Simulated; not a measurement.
## YSi2Ir2: reading a single point

```xyz
5
Lattice="-0.0183 4.0547 0.0141 4.0163 -0.0183 0.0021 1.9965 2.0010 -4.9110" Properties=species:S:1:pos:R:3 pbc="T T T"
Y     4.0431    4.0843   -0.1734
Si    1.8459    3.9563   -2.5371
Ir    4.3085    1.9924   -2.5831
Ir    2.0079    2.0406   -1.2056
Si    4.1162    4.0558   -3.6234
```

Level: r2SCAN, no spin polarisation; 500 eV; 5×5×4 (shifted by 0, 0.5, 0 steps) mesh; fermi-dirac occupations (width 0.1 eV); the program, fixed geometry.

Problem. Which atom feels the largest force, and which way?

Solution. The largest is on Ir4: 8.53 eV/Å, components (6.88, -0.64, 5.01). It makes 174° with the line to a nearest neighbour, Ir3 at 2.20 Å, pointing away from it.

Problem. Metal or insulator?

Solution. It is a metal, with about 2.5 states/eV a cell as the mean within 0.25 eV of the Fermi level, mostly Ir d (42 %), Y d (22 %) and Si p (19 %).

Problem. What does the stress say?

Solution. The pressure is 27.0 GPa (compression positive), so with the atoms held at these fractions the cell would first expand; the forces are large, so a full relaxation may end otherwise. The principal stresses 6.3, 15.6, 59.2 GPa differ, so its shape would change too.

Origin: a cell with a point defect, so it need not be a known compound. Caveats: the k mesh is coarse if the cell is a metal; atoms or cell far from equilibrium.

Run time: the run behind this (5 atoms in its input) needed 37 s (wall time) on 2 threads (processor not recorded). The program was a development build.
